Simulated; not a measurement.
All numbers below come from DFT PBE, scalar-relativistic, plane waves, PAW. Settings: cutoff 420 eV, Γ-centred meshes spaced at most about 0.3 Å⁻¹, and about 0.25 Å⁻¹ or finer for metals (2π included), Gaussian smearing. No spin polarisation.

All energies are static (0 K, no zero-point motion).

Compare these two cells of Cd4P, each relaxed at this level.

A.

Space group Cmmm (No. 65). a = 6.565 Å, b = 9.469 Å, c = 3.893 Å, α = 90.00°, β = 90.00°, γ = 90.00°
```
atom  site  symmetry       x       y       z
  Cd    4h       2mm  0.7172  0.0000  0.5000
  Cd    4i       m2m  0.5000  0.7825  0.0000
   P    2a       mmm  0.0000  0.0000  0.0000
```

B.

Space group P-1 (No. 2). a = 4.804 Å, b = 6.501 Å, c = 8.297 Å, α = 70.23°, β = 88.67°, γ = 72.30°
| atom | site | symmetry | x | y | z |
| --- | --- | --- | --- | --- | --- |
| Cd | 2i | 1 | 0.8871 | 0.7302 | 0.5484 |
| Cd | 2i | 1 | 0.9500 | 0.7311 | 0.0852 |
| Cd | 2i | 1 | 0.4951 | 0.6301 | 0.3154 |
| Cd | 2i | 1 | 0.5172 | 0.7159 | 0.8516 |
| P | 2i | 1 | 0.9701 | 0.9827 | 0.7426 |

Question: Which is lower in energy, and by how much?

Answer: B is lower, by 53 meV/atom. A has space group Cmmm (No. 65), 24.2 Å³/atom and no gap on its mesh; B has space group P-1 (No. 2), 23.1 Å³/atom and no gap. Counting Cd atoms around P (those within 1.25 times the shortest such distance or 1.15 times the sum of covalent radii; a plus sign parts nearer from farther groups), A has P 6 and B has P 6+1. The denser one is the lower, and pressure would at first widen the difference. Even the lower one lies +0.05 eV/atom against the reference forms of the elements (uncorrected), so neither is stable at this level. Origin: A, invented; B, invented, then shaken at random and relaxed again.

Cells relaxed within their symmetry can be saddle points.
